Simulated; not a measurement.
Ni started on an Al site in wurtzite AlN, 96 atoms, charge 0

All numbers come from an electronic-structure code (PAW, plane waves, no spin–orbit coupling) at the single k point (¼, ¼, ¼) without its symmetry partners. The atoms were relaxed with PBEsol in a fixed cell; other functionals are single points on those atoms unless said otherwise. The valence top and gap of the host come from its small cell on a dense mesh, with the band extrema sought between the mesh points, lined up by the mean potential, PBEsol gap 4.09 eV, HSE06 gap 5.54 eV, r²SCAN gap 4.82 eV.

Cell: a = 9.341 Å, b = 10.787 Å, c = 9.967 Å, α = 90.00°, β = 90.00°, γ = 90.00°.

Nearest atoms after relaxation, from the placed atom (for vacancies from the middle of the vacant sites): N at 1.93 Å, N at 1.93 Å, N at 1.93 Å, N at 1.94 Å, Al at 3.07 Å, Al at 3.07 Å, Al at 3.07 Å, Al at 3.08 Å.

Chemical potentials μ are those of reference phases of the elements at zero temperature by the same functional (the usual solids, diamond for C, grey Sn, and the molecules H2, N2, O2, F2, Cl2, Br2 and S8).

| functional | E(defect) − E(host) − Σ nμ + q·E_VBM (eV) | monopole (eV) | alignment (eV) | formation energy at E_F = VBM (eV) | moment (μB) | wall time, shared host |
| --- | --- | --- | --- | --- | --- | --- |
| PBEsol | 5.28 | 0.00 | 0.00 | 5.28 | 3.0 | 5.5 s on NVIDIA GB200 (relaxation) |
| HSE06 | 4.49 | 0.00 | 0.00 | 4.49 | 3.0 | 30 s on NVIDIA GB200 |
| r²SCAN | 5.02 | 0.00 | 0.00 | 5.02 | 3.0 | 5.8 s on NVIDIA GB200 |

HSE06 one-electron levels near the gap (the ten most localised at most), from the host's valence top:

| level (eV) | spin | filling | atoms sharing it | element of the atom with most weight |
| --- | --- | --- | --- | --- |
| -0.29 | down | 1.00 | 57.1 | spread |
| -0.24 | down | 1.00 | 58.2 | spread |
| -0.17 | up | 1.00 | 15.9 | N |
| -0.09 | up | 1.00 | 15.0 | N |
| 0.01 | up | 1.00 | 12.3 | N |
| 3.09 | down | 0.00 | 2.6 | Ni |
| 3.11 | down | 0.00 | 2.5 | Ni |
| 3.25 | down | 0.00 | 2.5 | Ni |

r²SCAN one-electron levels near the gap (the ten most localised at most), from the host's valence top:

```tsv
level (eV)	spin	filling	atoms sharing it	element of the atom with most weight
-0.26	up	1.00	51.6	spread
-0.25	down	1.00	58.2	spread
-0.02	down	1.00	5.5	Ni
0.00	down	1.00	5.7	Ni
0.11	up	1.00	8.1	Ni
0.18	up	1.00	8.5	Ni
0.29	up	1.00	7.4	N
1.99	down	0.00	2.7	Ni
2.02	down	0.00	2.8	Ni
2.19	down	0.00	2.7	Ni
```

All elements are taken at their own reference at once; growth conditions shift these energies, within the limits that competing phases set.

One k point and a cell of this size can leave errors of several tenths of an eV in such numbers.

The moment of 3.0 μB and the three empty minority-spin Ni levels fit high-spin Ni³⁺, d⁷, on the tetrahedral cation site: the e shell is full and the t₂ shell holds three parallel spins. This configuration is orbitally non-degenerate, so no first-order Jahn–Teller distortion is expected, in line with the nearly equal Ni–N distances. The empty t₂ levels lie near mid-gap in both HSE06 and r²SCAN, though higher in HSE06, probably because exact exchange widens the separation between filled and empty d states. They could accept electrons, which suggests a deep acceptor leading towards Ni²⁺ rather than a source of free holes, but without a charged state no transition level follows.

The substitution is costly with all three functionals, as strong, polar Al–N bonds give way to weaker Ni–N bonds while Al returns to its metal. Al-poor, nitrogen-rich growth should therefore reduce the cost. The local moment by itself says nothing about magnetic order between Ni atoms.
